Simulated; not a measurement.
The calculation used DFT PBE, scalar-relativistic, plane waves, PAW, and for the lanthanide a 4f-in-core norm-conserving potential. All cells share a 690 eV cutoff and Γ-centred k meshes spaced about 0.3 Å⁻¹ or finer (0.25 for metals, 2π included). No spin polarisation.

These are static total energies at zero pressure.

Compare these two cells of TmB4, each relaxed at this level.

1.

```
Tm B
1.0
    -1.66535    1.66535    3.95735
     1.66535   -1.66535    3.95735
     1.66535    1.66535   -3.95735
Tm B
1 4
Direct
  0.00000 0.00000 0.00000
  0.63345 0.63345 0.00000
  0.36655 0.36655 0.00000
  0.25000 0.75000 0.50000
  0.75000 0.25000 0.50000
```

2.

```
Tm B
1.0
     3.44234    0.00000    0.00000
     0.00000    3.70086    0.00000
     0.00000    0.00000    4.33005
Tm B
1 4
Direct
  0.00000 0.00000 0.50000
  0.50000 0.50000 0.68226
  0.50000 0.50000 0.31774
  0.50000 0.75809 0.00000
  0.50000 0.24191 0.00000
```

**Question.** Which form is favoured at zero pressure, and by what margin per atom?

**Answer.** Cell 2 is lower, by 169 meV/atom. Cell 1 has space group I4/mmm (No. 139), 8.8 Å³/atom and no gap on its mesh; cell 2 has space group Pmmm (No. 47), 11.0 Å³/atom and no gap. Counting B atoms around Tm (those within 1.25 times the shortest such distance or 1.15 times the sum of covalent radii, 1.27 where that leaves under three; a plus sign parts nearer from farther groups), cell 1 has Tm 16+2 and cell 2 has Tm 8+8. Cell 1 and cell 2 both hold B–B nets. The lower one is the more open, so pressure narrows the difference. Both come from trial cells of a structure search.

With atoms moved at random, cell 2 came back, yet its phonons dip to 16i cm⁻¹, so its stability is open. Other cells relaxed within their symmetry can be saddle points.

The lanthanide is trivalent by construction, without f bands, f moments or other valences.

Wall times, where recorded: PBE cell relaxation (2 runs, 5 atoms), 84 to 89 s each on one thread; PBE phonon run, 8.5 min on 3 threads. They ran on Intel Xeon Platinum 8375C (Ice Lake). Launch command of the longest: `dft run input.yaml --threads 3 --pin off --max-ram 8448MiB --backend cpu --events-out ev --progress --plain --runs-dir out`. The times give a sense of scale, and aren't a controlled comparison. The hosts were shared, so the times are rough. The program was a development build.
